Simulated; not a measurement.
YN (rocksalt) under strain

YN (rocksalt), relaxed with r2SCAN. It is cubic, Fm-3m (No. 225); conventional cell a = 4.896 Å, 14.67 Å³ an atom. Y has 6 N at 2.45 Å; N has 6 Y at 2.45 Å.

The axes x, y and z are those of this cell:
```xyz
2
Lattice="0.0000 2.4480 2.4480 2.4480 0.0000 2.4480 2.4480 2.4480 0.0000" Properties=species:S:1:pos:R:3 pbc="T T T"
Y     0.0000    0.0000    0.0000
N     2.4480    2.4480    2.4480
```

Unstrained: The r2SCAN gap is indirect, 0.582 eV (Γ to X), below the direct gap of 0.983 eV at X. HSE06 gives an indirect gap of 1.094 eV, from Γ to X; the least direct gap is 1.561 eV at X. Meshes: r2SCAN 10×10×10, HSE06 6×6×6. Strains are changes of length per length. After each strain the atoms were relaxed again with r2SCAN within the symmetry that the strain leaves, so tilts or polar shifts that break it weren't tested; points keep the names that they have in the unstrained zone. Calculated for a static, non-magnetic cell.

Changes of the least gap in eV (an overlap counts as a negative gap):
```json
{"strain": "isotropic +5.0 % on every length", "volume change (%)": "+15.8", "space group": "Fm-3m", "r2SCAN": "+0.193", "HSE06": "+0.190", "energy rise, r2SCAN (meV/atom)": "150.0"}
{"strain": "uniaxial +4.0 % along z", "volume change (%)": "+4.0", "space group": "I4/mmm", "r2SCAN": "-0.014", "HSE06": "+0.005", "energy rise, r2SCAN (meV/atom)": "21.0"}
{"strain": "uniaxial -4.0 % along x", "volume change (%)": "-4.0", "space group": "I4/mmm", "r2SCAN": "-0.307", "HSE06": "-0.272", "energy rise, r2SCAN (meV/atom)": "28.9"}
{"strain": "epitaxial +2.5 % in the xy plane, free normal strain -1.23 %", "volume change (%)": "+3.8", "space group": "I4/mmm", "r2SCAN": "-0.116", "HSE06": "-0.081", "energy rise, r2SCAN (meV/atom)": "19.7"}
{"strain": "epitaxial -2.0 % in the plane normal to [111], free normal strain +0.96 %", "volume change (%)": "-3.0", "space group": "R-3m", "r2SCAN": "-0.109", "HSE06": "-0.110", "energy rise, r2SCAN (meV/atom)": "14.6"}
```

Isotropic +5.0 % on every length. HSE06: the gap goes from 1.094 to 1.284 eV (+0.190 eV). Stress change with r2SCAN, compression positive: xx -18.24, yy -18.24, zz -18.24 GPa. For HSE06, dE_g/d ln V = 1.3 eV over this step.

Uniaxial +4.0 % along z, other directions held. HSE06: the gap goes from 1.094 to 1.099 eV (+0.005 eV); with r2SCAN the top three valence levels at Γ, degenerate before, become 2+1 from the top over 137 meV. Stress change with r2SCAN, compression positive: xx -3.19, yy -3.19, zz -10.49 GPa.

Uniaxial -4.0 % along x, other directions held. HSE06: the gap goes from 1.094 to 0.822 eV (-0.272 eV); with r2SCAN the top three valence levels at Γ, degenerate before, become 1+2 from the top over 218 meV. Stress change with r2SCAN, compression positive: xx +17.21, yy +3.75, zz +3.75 GPa.

Epitaxial +2.5 % in the xy plane, free normal strain -1.23 %. HSE06: the gap goes from 1.094 to 1.013 eV (-0.081 eV); with r2SCAN the top three valence levels at Γ, degenerate before, become 1+2 from the top over 150 meV. Stress change with r2SCAN, compression positive: xx -8.01, yy -8.01, zz +0.04 GPa.

Epitaxial -2.0 % in the plane normal to [111], free normal strain +0.96 %. HSE06: the gap goes from 1.094 to 0.984 eV (-0.110 eV); with r2SCAN the top three valence levels at Γ, degenerate before, become 2+1 from the top over 139 meV. Stress change with r2SCAN, compression positive: xx +5.53, yy +5.53, zz +5.53, xy -2.77, xz -2.77, yz -2.77 GPa.

The meshes of the hybrids are coarse, so their gaps aren't converged to the digits shown.

The splittings at Γ are without spin-orbit coupling, which regroups them where it is of like size or larger.

Wall-clock times with 2 atoms in the input: r2SCAN single point (6 runs), 2.8 to 4.2 s each; HSE06 single point (6 runs), 40 to 52 s each. They ran on 2 threads (processor not recorded). The times give a sense of scale, and aren't a controlled comparison. The program was a development build.
